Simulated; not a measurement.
Method: DFT PBE, scalar-relativistic, plane waves, PAW. Several structures of Zr₃AlN₄ were relaxed, and the powder pattern of one of them was computed from 10° to 70° in 2θ (λ = 1.5406 Å; lines under 1 % are left out).

Cu Kα1 powder pattern (kinematic, no thermal factors).
2θ (°) (relative intensity): 19.82 (6), 21.99 (18), 27.86 (6), 34.43 (100), 36.03 (8), 39.80 (67), 40.27 (32), 44.85 (3), 45.93 (5), 49.68 (3), 54.76 (5), 55.13 (1), 57.55 (21), 57.91 (41), 61.50 (1), 62.37 (1), 65.13 (1), 68.82 (29), 69.47 (15), 69.81 (1)

Question: Which structure gives it?
A.

```cif
data_structure
_symmetry_space_group_name_H-M 'P-43m'
_symmetry_Int_Tables_number 215
_cell_length_a 4.8467
_cell_length_b 4.8467
_cell_length_c 4.8467
_cell_angle_alpha 90.000
_cell_angle_beta 90.000
_cell_angle_gamma 90.000
_cell_volume 113.85
loop_
_atom_site_label
_atom_site_type_symbol
_atom_site_symmetry_multiplicity
_atom_site_Wyckoff_symbol
_atom_site_fract_x
_atom_site_fract_y
_atom_site_fract_z
_atom_site_occupancy
Zr1 Zr 3 c 0.00000 0.50000 0.50000 1
Al1 Al 1 a 0.00000 0.00000 0.00000 1
N1 N 4 e 0.23281 0.23281 0.76719 1
```

B.

```cif
data_structure
_symmetry_space_group_name_H-M 'I4/mmm'
_symmetry_Int_Tables_number 139
_cell_length_a 4.5257
_cell_length_b 4.5257
_cell_length_c 8.9500
_cell_angle_alpha 90.000
_cell_angle_beta 90.000
_cell_angle_gamma 90.000
_cell_volume 183.31
loop_
_atom_site_label
_atom_site_type_symbol
_atom_site_symmetry_multiplicity
_atom_site_Wyckoff_symbol
_atom_site_fract_x
_atom_site_fract_y
_atom_site_fract_z
_atom_site_occupancy
Zr1 Zr 4 d 0.50000 0.00000 0.25000 1
Zr2 Zr 2 a 0.00000 0.00000 0.00000 1
Al1 Al 2 b 0.50000 0.50000 0.00000 1
N1 N 4 c 0.00000 0.50000 0.00000 1
N2 N 4 e 0.00000 0.00000 0.27401 1
```

C.

```cif
data_structure
_symmetry_space_group_name_H-M 'Pm-3m'
_symmetry_Int_Tables_number 221
_cell_length_a 4.5349
_cell_length_b 4.5349
_cell_length_c 4.5349
_cell_angle_alpha 90.000
_cell_angle_beta 90.000
_cell_angle_gamma 90.000
_cell_volume 93.26
loop_
_atom_site_label
_atom_site_type_symbol
_atom_site_symmetry_multiplicity
_atom_site_Wyckoff_symbol
_atom_site_fract_x
_atom_site_fract_y
_atom_site_fract_z
_atom_site_occupancy
Zr1 Zr 3 c 0.50000 0.00000 0.50000 1
Al1 Al 1 a 0.00000 0.00000 0.00000 1
N1 N 1 b 0.50000 0.50000 0.50000 1
N2 N 3 d 0.00000 0.50000 0.00000 1
```

D.

```cif
data_structure
_symmetry_space_group_name_H-M 'P-4m2'
_symmetry_Int_Tables_number 115
_cell_length_a 3.4371
_cell_length_b 3.4371
_cell_length_c 9.6335
_cell_angle_alpha 90.000
_cell_angle_beta 90.000
_cell_angle_gamma 90.000
_cell_volume 113.80
loop_
_atom_site_label
_atom_site_type_symbol
_atom_site_symmetry_multiplicity
_atom_site_Wyckoff_symbol
_atom_site_fract_x
_atom_site_fract_y
_atom_site_fract_z
_atom_site_occupancy
Zr1 Zr 2 f 0.50000 0.50000 0.23945 1
Zr2 Zr 1 d 0.00000 0.00000 0.50000 1
Al1 Al 1 a 0.00000 0.00000 0.00000 1
N1 N 2 g 0.50000 0.00000 0.10170 1
N2 N 2 g 0.00000 0.50000 0.36347 1
```

Answer: B. Its strongest line, at 2θ = 34.43°, has d = λ/(2 sin θ) = 2.603 Å and is the (1 1 2) reflection of the conventional I4/mmm cell with a = 4.526 Å, c = 8.950 Å. The others have their strongest lines at 32.0° (A); 39.7° (C); 32.0° (D).

The cells needn't be stable.
